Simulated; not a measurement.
**Gaps and volumes of ordered (Al,Ga)N (wurtzite)**

Small ordered supercells, each relaxed with r2SCAN in a plane-wave code; x is the share of Ga. They stand for particular orderings, not for the random alloy. Simulated, non-magnetic, generated structures, which need not be known phases.

Al3GaN4 (Pm, 8 atoms):
```cif
data_structure
_symmetry_space_group_name_H-M 'Pm'
_symmetry_Int_Tables_number 6
_cell_length_a 5.0382
_cell_length_b 3.1250
_cell_length_c 5.4104
_cell_angle_alpha 90.000
_cell_angle_beta 90.035
_cell_angle_gamma 90.000
_cell_volume 85.18
loop_
_atom_site_label
_atom_site_type_symbol
_atom_site_symmetry_multiplicity
_atom_site_Wyckoff_symbol
_atom_site_fract_x
_atom_site_fract_y
_atom_site_fract_z
_atom_site_occupancy
Al1 Al 1 a 0.00305 0.00000 0.33163 1
Al2 Al 1 b 0.00272 0.50000 0.83491 1
Al3 Al 1 b 0.50230 0.50000 0.16727 1
Ga1 Ga 1 a 0.50154 0.00000 0.66620 1
N1 N 1 a 0.62547 0.00000 0.32586 1
N2 N 1 b 0.62746 0.50000 0.84068 1
N3 N 1 b 0.12472 0.50000 0.16713 1
N4 N 1 a 0.11275 0.00000 0.66632 1
```

AlGaN2 (P3m1, 4 atoms):
```cif
data_structure
_symmetry_space_group_name_H-M 'P3m1'
_symmetry_Int_Tables_number 156
_cell_length_a 3.1434
_cell_length_b 3.1434
_cell_length_c 5.0930
_cell_angle_alpha 90.000
_cell_angle_beta 90.000
_cell_angle_gamma 120.000
_cell_volume 43.58
loop_
_atom_site_label
_atom_site_type_symbol
_atom_site_symmetry_multiplicity
_atom_site_Wyckoff_symbol
_atom_site_fract_x
_atom_site_fract_y
_atom_site_fract_z
_atom_site_occupancy
Al1 Al 1 b 0.33333 0.66667 0.99727 1
Ga1 Ga 1 c 0.66667 0.33333 0.49927 1
N1 N 1 b 0.33333 0.66667 0.36903 1
N2 N 1 c 0.66667 0.33333 0.88442 1
```

AlGaN2 (Pmn2_1, 8 atoms):
```cif
data_structure
_symmetry_space_group_name_H-M 'Pmn2_1'
_symmetry_Int_Tables_number 31
_cell_length_a 3.1435
_cell_length_b 5.4454
_cell_length_c 5.0874
_cell_angle_alpha 90.000
_cell_angle_beta 90.000
_cell_angle_gamma 90.000
_cell_volume 87.09
loop_
_atom_site_label
_atom_site_type_symbol
_atom_site_symmetry_multiplicity
_atom_site_Wyckoff_symbol
_atom_site_fract_x
_atom_site_fract_y
_atom_site_fract_z
_atom_site_occupancy
Al1 Al 2 a 0.00000 0.08117 0.00229 1
Ga1 Ga 2 a 0.50000 0.58572 0.00140 1
N1 N 2 a 0.00000 0.07505 0.62802 1
N2 N 2 a 0.50000 0.59075 0.61829 1
```

AlGa3N4 (P3m1, 8 atoms):
```cif
data_structure
_symmetry_space_group_name_H-M 'P3m1'
_symmetry_Int_Tables_number 156
_cell_length_a 3.1633
_cell_length_b 3.1633
_cell_length_c 10.2778
_cell_angle_alpha 90.000
_cell_angle_beta 90.000
_cell_angle_gamma 120.000
_cell_volume 89.07
loop_
_atom_site_label
_atom_site_type_symbol
_atom_site_symmetry_multiplicity
_atom_site_Wyckoff_symbol
_atom_site_fract_x
_atom_site_fract_y
_atom_site_fract_z
_atom_site_occupancy
Al1 Al 1 b 0.33333 0.66667 0.99890 1
Ga1 Ga 1 b 0.33333 0.66667 0.49936 1
Ga2 Ga 1 c 0.66667 0.33333 0.24668 1
Ga3 Ga 1 c 0.66667 0.33333 0.75248 1
N1 N 1 b 0.33333 0.66667 0.18297 1
N2 N 1 b 0.33333 0.66667 0.68955 1
N3 N 1 c 0.66667 0.33333 0.43680 1
N4 N 1 c 0.66667 0.33333 0.94326 1
```

AlGa3N4 (Pm, 8 atoms):
```cif
data_structure
_symmetry_space_group_name_H-M 'Pm'
_symmetry_Int_Tables_number 6
_cell_length_a 5.1388
_cell_length_b 3.1634
_cell_length_c 5.4771
_cell_angle_alpha 90.000
_cell_angle_beta 90.037
_cell_angle_gamma 90.000
_cell_volume 89.04
loop_
_atom_site_label
_atom_site_type_symbol
_atom_site_symmetry_multiplicity
_atom_site_Wyckoff_symbol
_atom_site_fract_x
_atom_site_fract_y
_atom_site_fract_z
_atom_site_occupancy
Al1 Al 1 a 0.00211 0.00000 0.66729 1
Ga1 Ga 1 b 0.00145 0.50000 0.16620 1
Ga2 Ga 1 b 0.50078 0.50000 0.83147 1
Ga3 Ga 1 a 0.50073 0.00000 0.33505 1
N1 N 1 a 0.63329 0.00000 0.66727 1
N2 N 1 b 0.62181 0.50000 0.16619 1
N3 N 1 b 0.11887 0.50000 0.82593 1
N4 N 1 a 0.12097 0.00000 0.34060 1
```

d is direct, i indirect.
```tsv
cell	x	volume (Å³/atom)	gap, PBE (eV)	gap, r2SCAN (eV)	gap, HSE06 (eV)
AlN (wurtzite)	0	10.40	4.23 d (Γ)	4.88 d (Γ)	5.60 d (Γ)
Al3GaN4 (Pm, 8 atoms)	0.250	10.65	3.58 d (Γ)	4.15 d (Γ)	4.93 d (Γ)
AlGaN2 (P3m1, 4 atoms)	0.500	10.90	2.90 d (Γ)	3.39 d (Γ)	4.21 d (Γ)
AlGaN2 (Pmn2_1, 8 atoms)	0.500	10.89	2.95 d (Γ)	3.45 d (Γ)	4.26 d (Γ)
AlGa3N4 (P3m1, 8 atoms)	0.750	11.13	2.35 d (Γ)	2.80 d (Γ)	3.64 d (Γ)
AlGa3N4 (Pm, 8 atoms)	0.750	11.13	2.43 d (Γ)	2.89 d (Γ)	–
GaN (wurtzite)	1	11.37	1.93 d (Γ)	2.35 d (Γ)	3.20 d (Γ)
```

Against the straight line between the end members the volume departs by 0.0 % (Al3GaN4 (Pm, 8 atoms)), +0.1 % (AlGaN2 (P3m1, 4 atoms)), 0.0 % (AlGaN2 (Pmn2_1, 8 atoms)), 0.0 % (AlGa3N4 (P3m1, 8 atoms)), 0.0 % (AlGa3N4 (Pm, 8 atoms)).

The bowing b in E(x) = (1 − x)E₀ + xE₁ − bx(1 − x), cell by cell, from the least HSE06 gaps whatever their kind:

| cell | x | straight line (eV) | gap (eV) | b (eV) |
| --- | --- | --- | --- | --- |
| Al3GaN4 (Pm, 8 atoms) | 0.250 | 5.00 | 4.93 | 0.37 |
| AlGaN2 (P3m1, 4 atoms) | 0.500 | 4.40 | 4.21 | 0.75 |
| AlGaN2 (Pmn2_1, 8 atoms) | 0.500 | 4.40 | 4.26 | 0.56 |
| AlGa3N4 (P3m1, 8 atoms) | 0.750 | 3.80 | 3.64 | 0.86 |

The meshes of the hybrids are coarse, so their gaps aren't converged to the digits shown.

Run times: 31 of the runs behind this (inputs of 4 to 8 atoms) took 2.1 s to 2 min of wall time each (median 21 s), on 2 to 4 threads of various AMD EPYC, Arm Neoverse and Intel Xeon processors, plus one NVIDIA H100 GPU for one of the runs. Of these: PBE band structure (6 runs), 2.1 to 20 s each on 2 to 4 threads; r2SCAN single point (6 runs), 3.9 to 27 s each on 2 to 4 threads; r2SCAN relaxation (6 runs), 14 to 52 s each on 2 to 4 threads; PBE relaxation (6 runs), 14 to 78 s each on 2 to 4 threads; HSE06 single point (5 runs), 24 s to 2 min each on 2 to 4 threads, plus one NVIDIA H100 GPU for one of the runs. Each time covers all that its run computed. The hosts were shared with other jobs. The program was a development build.
